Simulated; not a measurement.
Computed with an electronic-structure code (plane waves, PAW, 420 eV cutoff): PBE, scalar-relativistic, no spin polarisation, Γ-centred 12×12×12 mesh, 0.05 eV Gaussian smearing; PAW files: the program's generated set soft_2.

The calculation on XN, where X is one element, gave:

```yaml
Space_group: F-43m (No. 216)
Conventional_cell: a = 5.134 Å, b = 5.134 Å, c = 5.134 Å, α = 90.00°, β = 90.00°, γ = 90.00°
Volume: 16.92 Å³/atom
Band_gap: 2.12 eV
Smallest_direct_gap: 2.29 eV
Bader_charges: X 1.84; N -1.84 e
f_electrons_orthogonalised_atomic_orbitals: X 13.98
Formation_energy_from_the_elements_0_K_uncorrected: -1.50 eV/atom
Bulk_modulus_Birch–Murnaghan: 123 GPa
Pressure_derivative_B0′: 3.9
Shear_modulus_Hill: 40 GPa
Young's_modulus: 109 GPa
Poisson's_ratio: 0.35
Elastically_stable: yes
```

Sites: X on 4a, N on 4d.

Which element is X?
A. Tm
B. Lu
C. Yb
D. Hf

B. X is Lu, so the compound is LuN.

The start was a prototype's sites filled with these elements. The Crystallography Open Database lists the compound in space group Fm-3m (rock salt), so this is a trial structure.

Semilocal functionals underestimate band gaps, commonly by a third or more. These numbers lack spin–orbit coupling.

Wall-clock times with 2 atoms in the input, where recorded: PBE single point (8 runs), 2.6 to 21 s each; PBE elastic-constant run, 1.7 min. They ran on 2 threads of Arm Neoverse V1. Each time covers all that its run computed. The hosts were shared with other jobs. The program was a development build.
